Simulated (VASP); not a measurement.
# Mo₆Si₁₁: nudged elastic band

Mo₆Si₁₁, defect, 17 atoms in the cell. PBE, nudged elastic band; PAW potentials Mo_sv, Si (PBE set).

Path: a Si atom hops into a neighbouring Si vacancy; Moving images: 1.

## Input

INCAR.step1:
```
PREC = Normal ; ENCUT = 250
EDIFF = 1E-6 ; ISMEAR = 1
SIGMA = 0.1 ; LREAL = False
LASPH = True ; NELM = 100
ALGO = Normal ; LWAVE = False
LCHARG = False ; IBRION = 2
NSW = 100 ; ISIF = 2
EDIFFG = -0.02 ; POTIM = 0.5
KPAR = 8
```

INCAR.step3, as INCAR.step1 but for:
```
- IBRION = 2
- ISIF = 2
- EDIFFG = -0.02
- POTIM = 0.5
+ IBRION = 1
+ POTIM = 0.3
+ EDIFFG = -0.05
+ SPRING = -5
+ IMAGES = 1
```

KPOINTS:
```
k-points
0
Gamma
  7 4 3
```

00/POSCAR:
```
Si11Mo6
1.0
   -1.6000000000      1.6000000000      3.9305000000
    3.2000000000     -3.2000000000      7.8610000000
    4.8000000000      4.8000000000    -11.7915000000
Mo Si
6 11
Direct
    0.0107857211      0.9919131269      0.9994014495
    0.0011697155      0.0016967698      0.3350787090
    0.9894862504      0.9964038496      0.6622614229
    0.0014653632      0.5044549954      0.0007239807
    0.0033885208      0.5042123943      0.3391571059
    0.9931803653      0.4984038930      0.6633627365
    0.6370528220      0.3304564085      0.3224419024
    0.6776536536      0.3316609679      0.6708355588
    0.6681650401      0.8318562625      0.9987486763
    0.6631193144      0.8253450729      0.3279123812
    0.6708282671      0.8478743872      0.6781666602
    0.3521784487      0.1703793422      0.0008060360
    0.3320177032      0.1666106390      0.3329300998
    0.3303073532      0.1696244806      0.6682437654
    0.3428792427      0.6592343658      0.9992830748
    0.3305676123      0.6709127762      0.3360629382
    0.3287546066      0.6654602682      0.6645835024
```

01/POSCAR:
```
Si11Mo6
1.0
   -1.6000000000      1.6000000000      3.9305000000
    3.2000000000     -3.2000000000      7.8610000000
    4.8000000000      4.8000000000    -11.7915000000
Mo Si
6 11
Direct
    0.0020636502      0.9851329771      0.9993259607
   -0.0051619255     -0.0031175614      0.3361869718
    0.9761961557      0.9876980317      0.6568869859
   -0.0217107540      0.5050434783      0.0006740228
    0.0041567345      0.5024784513      0.3431129951
    0.9855149203      0.4932940352      0.6638130477
    0.6410504645      0.3252727943      0.3264224923
    0.6620344039      0.3276294718      0.6686096653
    0.6530299510      0.8312397768      0.9997396139
    0.6578178642      0.8255278583      0.3319388215
    0.6604101115      0.8344118199      0.6717848506
    0.4901764983      0.2450882392      0.0000000087
    0.3183185209      0.1625469897      0.3313903284
    0.3393024673      0.1649036881      0.6735775093
    0.3273230282      0.6589366741      1.0002603836
    0.3199428379      0.6557646703      0.3282151640
    0.3225350710      0.6646486052      0.6680611785
```

02/POSCAR:
```
Si11Mo6
1.0
   -1.6000000000      1.6000000000      3.9305000000
    3.2000000000     -3.2000000000      7.8610000000
    4.8000000000      4.8000000000    -11.7915000000
Mo Si
6 11
Direct
   -0.0211124612      0.9857214869      0.9992760136
   -0.0128273428     -0.0082273691      0.3366373186
    0.9769644047      0.9859641207      0.6608429073
   -0.0304328297      0.4982633033      0.0005985240
   -0.0091334021      0.4937725967      0.3377385205
    0.9791832532      0.4884796548      0.6649212750
    0.6500455695      0.3205519964      0.3317562381
    0.6483351988      0.3235658227      0.6670698940
    0.6374737447      0.8309420816      1.0007169184
    0.6515983195      0.8247161948      0.3354164939
    0.6497853610      0.8192637231      0.6639370863
    0.6281745510      0.3197971389     -0.0008060143
    0.3026992974      0.1585154942      0.3291644349
    0.3433001172      0.1597200789      0.6775580974
    0.3121879315      0.6583201918      1.0012513255
    0.3095246583      0.6423020944      0.3218333446
    0.3172336291      0.6648313899      0.6720876223
```

POSCAR.step1:
```
Si11Mo6
1.0
   -1.6000000000      1.6000000000      3.9305000000
    3.2000000000     -3.2000000000      7.8610000000
    4.8000000000      4.8000000000    -11.7915000000
Mo Si
6 11
Direct
    0.0000000000      0.0000000000      0.0000000000
    0.0000000000      0.0000000000      0.3333333333
    0.0000000000      0.0000000000      0.6666666667
    0.0000000000      0.5000000000      0.0000000000
    0.0000000000      0.5000000000      0.3333333333
    0.0000000000      0.5000000000      0.6666666667
    0.6670000000      0.3335000000      0.3333333333
    0.6670000000      0.3335000000      0.6666666667
    0.6670000000      0.8335000000      0.0000000000
    0.6670000000      0.8335000000      0.3333333333
    0.6670000000      0.8335000000      0.6666666667
    0.3330000000      0.1665000000      0.0000000000
    0.3330000000      0.1665000000      0.3333333333
    0.3330000000      0.1665000000      0.6666666667
    0.3330000000      0.6665000000      0.0000000000
    0.3330000000      0.6665000000      0.3333333333
    0.3330000000      0.6665000000      0.6666666667
```

POSCAR.step2:
```
Si11Mo6
1.0
   -1.6000000000      1.6000000000      3.9305000000
    3.2000000000     -3.2000000000      7.8610000000
    4.8000000000      4.8000000000    -11.7915000000
Mo Si
6 11
Direct
    0.0000000000      0.0000000000      0.0000000000
    0.0000000000      0.0000000000      0.3333333333
    0.0000000000      0.0000000000      0.6666666667
    0.0000000000      0.5000000000      0.0000000000
    0.0000000000      0.5000000000      0.3333333333
    0.0000000000      0.5000000000      0.6666666667
    0.6670000000      0.3335000000      0.3333333333
    0.6670000000      0.3335000000      0.6666666667
    0.6670000000      0.8335000000      0.0000000000
    0.6670000000      0.8335000000      0.3333333333
    0.6670000000      0.8335000000      0.6666666667
   -0.3330000000      0.3335000000      0.0000000000
    0.3330000000      0.1665000000      0.3333333333
    0.3330000000      0.1665000000      0.6666666667
    0.3330000000      0.6665000000      0.0000000000
    0.3330000000      0.6665000000      0.3333333333
    0.3330000000      0.6665000000      0.6666666667
```

Commands (each step's output is kept before the next begins):
```
cat potpaw_PBE.64/Mo_sv/POTCAR potpaw_PBE.64/Si/POTCAR > POTCAR
cp INCAR.step1 INCAR
cp POSCAR.step1 POSCAR
mpirun -np 8 vasp_std > vasp.out
cp POSCAR.step2 POSCAR
mpirun -np 8 vasp_std > vasp.out
# 00 and 02 hold the relaxed ends, the second shifted as a whole so that the mean position stays; the images between are interpolated (pair-distance (IDPP))
cp INCAR.step3 INCAR
mpirun -np 8 vasp_std > vasp.out
```

## Result

- Barrier (eV): 1.262
- Barrier of the reverse step (eV): 1.262
- Energy of the second end over the first (eV): 0.000
- Top of the path (share of its length): 0.50
- Length of the path (Å): 2.39
- Steps of the band: 6
- Ionic steps, all stages: 30
- Electronic steps, all stages: 242

Energy along the relaxed band:

| Image | Distance along the path (Å) | Energy above the first end (eV) | Slope along the path (eV/Å) | Largest force across the path (eV/Å) |
|---|---|---|---|---|
| 0 | 0.000 | 0.000 | relaxed end |  |
| 1 | 1.197 | 1.262 | 0.000 | 0.037 |
| 2 | 2.393 | 0.000 | relaxed end |  |

The cell is MoSi2 (18 atoms) with one Si atom missing.

The two ends have the same energy within 0.01 eV.

Limits: the cell holds 17 atoms, so the vacancy or interstitial meets its own images and the barrier isn't that of a lone defect; the middle image stays on the straight, symmetric line between the sites; a way around it wasn't tried; a single image in the middle can't show two humps with a dip between them, and says nothing of the springs.

VASP 6.6.1 took 563 s on 8 cores (AMD EPYC 9R45 (Zen 5)), a shared host.
